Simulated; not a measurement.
Geometry optimisation: input, command and trajectory.

```yaml
crystal:
  lattice:
    - [4.8929775747, 0.0, 0.0]
    - [-2.4464887874, 4.2374428799, 0.0]
    - [0.0, 0.0, 8.5481526411]
  atoms:
    - { symbol: K, position: [0.3333333333, 0.6666666667, 0.25] }
    - { symbol: K, position: [0.6666666667, 0.3333333333, 0.75] }
    - { symbol: Os, position: [0.0, 0.0, 0.25] }
    - { symbol: Os, position: [0.0, 0.0, 0.75] }
    - { symbol: Os, position: [0.3333333333, 0.6666666667, 0.5833] }
    - { symbol: Os, position: [0.6666666667, 0.3333333333, 0.0833] }
    - { symbol: Os, position: [0.3333333333, 0.6666666667, 0.9167] }
    - { symbol: Os, position: [0.6666666667, 0.3333333333, 0.4167] }
basis:
  ecutwfc: 420
kpoints:
  mp_grid: { grid: [6, 6, 2] }
hamiltonian:
  xc: pbe
scf:
  occupations: { method: gaussian, width: 0.1 }
  lower_state_search: "off"
output:
  forces: true
  stress: true
  eigenvalues: true
relax:
  adjacent_minimum: "off"
  f_tol: 0.04
  max_steps: 70
  cell: { stress_tol: 0.4 }
```

```bash
dft run input.yaml --threads 1 --pin off --max-ram 2560MiB --backend cpu --events-out ev --progress --plain --runs-dir out
```

All numbers below come from an electronic-structure code, DFT PBE, scalar-relativistic, plane waves, PAW.

Of 8 frames 8 are shown, positions in Å and forces in eV/Å; the SCF threshold varies from step to step. Steps run on the plane waves of an earlier cell, with a Pulay correction in the pressure. The basis is chosen afresh for the last frame, the zero of the energies, and at times for earlier ones too; energy and pressure step there, also at an unchanged geometry. The mark taken_back stands on steps that the optimiser undid.

```xyz
8
Lattice="4.8930 0.0000 0.0000 -2.4465 4.2374 0.0000 0.0000 0.0000 8.5482" Properties=species:S:1:pos:R:3:forces:R:3 pbc="T T T" step=1 free_energy_over_end_meV_per_atom=465.65 pressure_GPa=-19.81
K     0.0000    2.8250    2.1370    0.0000    0.0000    0.0000
K     2.4465    1.4125    6.4111    0.0000    0.0000    0.0000
Os    0.0000    0.0000    2.1370    0.0000    0.0000    0.0000
Os    0.0000    0.0000    6.4111    0.0000    0.0000    0.0000
Os    0.0000    2.8250    4.9861    0.0000    0.0000    2.0180
Os    2.4465    1.4125    0.7121    0.0000    0.0000    2.0180
Os    0.0000    2.8250    7.8361    0.0000    0.0000   -2.0180
Os    2.4465    1.4125    3.5620    0.0000    0.0000   -2.0180
8
Lattice="4.6764 0.0000 0.0000 -2.3382 4.0499 0.0000 0.0000 0.0000 8.1308" Properties=species:S:1:pos:R:3:forces:R:3 pbc="T T T" step=2 free_energy_over_end_meV_per_atom=65.89 pressure_GPa=-9.06
K     0.0000    2.6999    2.0327    0.0000    0.0000    0.0000
K     2.3382    1.3500    6.0981    0.0000    0.0000    0.0000
Os    0.0000    0.0000    2.0327    0.0000    0.0000    0.0000
Os    0.0000    0.0000    6.0981    0.0000    0.0000    0.0000
Os    0.0000    2.6999    4.8497    0.0000    0.0000    1.7495
Os    2.3382    1.3500    0.7843    0.0000    0.0000    1.7495
Os    0.0000    2.6999    7.3466    0.0000    0.0000   -1.7495
Os    2.3382    1.3500    3.2812    0.0000    0.0000   -1.7495
8
Lattice="4.6263 0.0000 0.0000 -2.3132 4.0065 0.0000 0.0000 0.0000 7.7158" Properties=species:S:1:pos:R:3:forces:R:3 pbc="T T T" step=3 free_energy_over_end_meV_per_atom=161.28 pressure_GPa=17.12 taken_back
K     0.0000    2.6710    1.9290    0.0000    0.0000    0.0000
K     2.3132    1.3355    5.7869    0.0000    0.0000    0.0000
Os    0.0000    0.0000    1.9290    0.0000    0.0000    0.0000
Os    0.0000    0.0000    5.7869    0.0000    0.0000    0.0000
Os    0.0000    2.6710    4.7476    0.0000    0.0000   -6.3708
Os    2.3132    1.3355    0.8897    0.0000    0.0000   -6.3708
Os    0.0000    2.6710    6.8262    0.0000    0.0000    6.3708
Os    2.3132    1.3355    2.9682    0.0000    0.0000    6.3708
8
Lattice="4.6835 0.0000 0.0000 -2.3418 4.0561 0.0000 0.0000 0.0000 7.9281" Properties=species:S:1:pos:R:3:forces:R:3 pbc="T T T" step=4 free_energy_over_end_meV_per_atom=4.58 pressure_GPa=-2.63
K     0.0000    2.7040    1.9820    0.0000    0.0000    0.0000
K     2.3418    1.3520    5.9461    0.0000    0.0000    0.0000
Os    0.0000    0.0000    1.9820    0.0000    0.0000    0.0000
Os    0.0000    0.0000    5.9461    0.0000    0.0000    0.0000
Os    0.0000    2.7040    4.7888    0.0000    0.0000    0.0560
Os    2.3418    1.3520    0.8248    0.0000    0.0000    0.0560
Os    0.0000    2.7040    7.1034    0.0000    0.0000   -0.0560
Os    2.3418    1.3520    3.1393    0.0000    0.0000   -0.0560
8
Lattice="4.6723 0.0000 0.0000 -2.3362 4.0463 0.0000 0.0000 0.0000 7.8394" Properties=species:S:1:pos:R:3:forces:R:3 pbc="T T T" step=5 free_energy_over_end_meV_per_atom=0.15 pressure_GPa=-1.21
K     0.0000    2.6976    1.9598    0.0000    0.0000    0.0000
K     2.3362    1.3488    5.8795    0.0000    0.0000    0.0000
Os    0.0000    0.0000    1.9598    0.0000    0.0000    0.0000
Os    0.0000    0.0000    5.8795    0.0000    0.0000    0.0000
Os    0.0000    2.6976    4.7243    0.0000    0.0000   -0.0201
Os    2.3362    1.3488    0.8046    0.0000    0.0000   -0.0201
Os    0.0000    2.6976    7.0348    0.0000    0.0000    0.0201
Os    2.3362    1.3488    3.1151    0.0000    0.0000    0.0201
8
Lattice="4.6568 0.0000 0.0000 -2.3284 4.0329 0.0000 0.0000 0.0000 7.7686" Properties=species:S:1:pos:R:3:forces:R:3 pbc="T T T" step=6 free_energy_over_end_meV_per_atom=-1.02 pressure_GPa=-0.02
K     0.0000    2.6886    1.9421    0.0000    0.0000    0.0000
K     2.3284    1.3443    5.8264    0.0000    0.0000    0.0000
Os    0.0000    0.0000    1.9421    0.0000    0.0000    0.0000
Os    0.0000    0.0000    5.8264    0.0000    0.0000    0.0000
Os    0.0000    2.6886    4.6681    0.0000    0.0000    0.0454
Os    2.3284    1.3443    0.7838    0.0000    0.0000    0.0454
Os    0.0000    2.6886    6.9848    0.0000    0.0000   -0.0454
Os    2.3284    1.3443    3.1005    0.0000    0.0000   -0.0454
8
Lattice="4.6567 0.0000 0.0000 -2.3284 4.0328 0.0000 0.0000 0.0000 7.7798" Properties=species:S:1:pos:R:3:forces:R:3 pbc="T T T" step=7 free_energy_over_end_meV_per_atom=-1.06 pressure_GPa=-0.03
K     0.0000    2.6886    1.9449    0.0000    0.0000    0.0000
K     2.3284    1.3443    5.8348    0.0000    0.0000    0.0000
Os    0.0000    0.0000    1.9449    0.0000    0.0000    0.0000
Os    0.0000    0.0000    5.8348    0.0000    0.0000    0.0000
Os    0.0000    2.6886    4.6775    0.0000    0.0000    0.0029
Os    2.3284    1.3443    0.7876    0.0000    0.0000    0.0029
Os    0.0000    2.6886    6.9922    0.0000    0.0000   -0.0029
Os    2.3284    1.3443    3.1023    0.0000    0.0000   -0.0029
8
Lattice="4.6567 0.0000 0.0000 -2.3284 4.0328 0.0000 0.0000 0.0000 7.7798" Properties=species:S:1:pos:R:3:forces:R:3 pbc="T T T" step=8 free_energy_over_end_meV_per_atom=0.00 pressure_GPa=-0.02
K     0.0000    2.6886    1.9449    0.0000    0.0000    0.0000
K     2.3284    1.3443    5.8348    0.0000    0.0000    0.0000
Os    0.0000    0.0000    1.9449    0.0000    0.0000    0.0000
Os    0.0000    0.0000    5.8348    0.0000    0.0000    0.0000
Os    0.0000    2.6886    4.6775    0.0000    0.0000    0.0026
Os    2.3284    1.3443    0.7876    0.0000    0.0000    0.0026
Os    0.0000    2.6886    6.9922    0.0000    0.0000   -0.0026
Os    2.3284    1.3443    3.1023    0.0000    0.0000   -0.0026
```

The start puts this composition into another compound's structure type, which needn't suit it. At the end the space group is P6_3/mmc (tolerance 0.05 Å).

The run took 42 s on 1 thread of Intel(R) Xeon(R) 6975P-C (Granite Rapids), with other jobs on the host, peak memory 0.52 GiB.

The k mesh is coarse. Spin–orbit coupling is left out, which can shift energies with elements as heavy as these.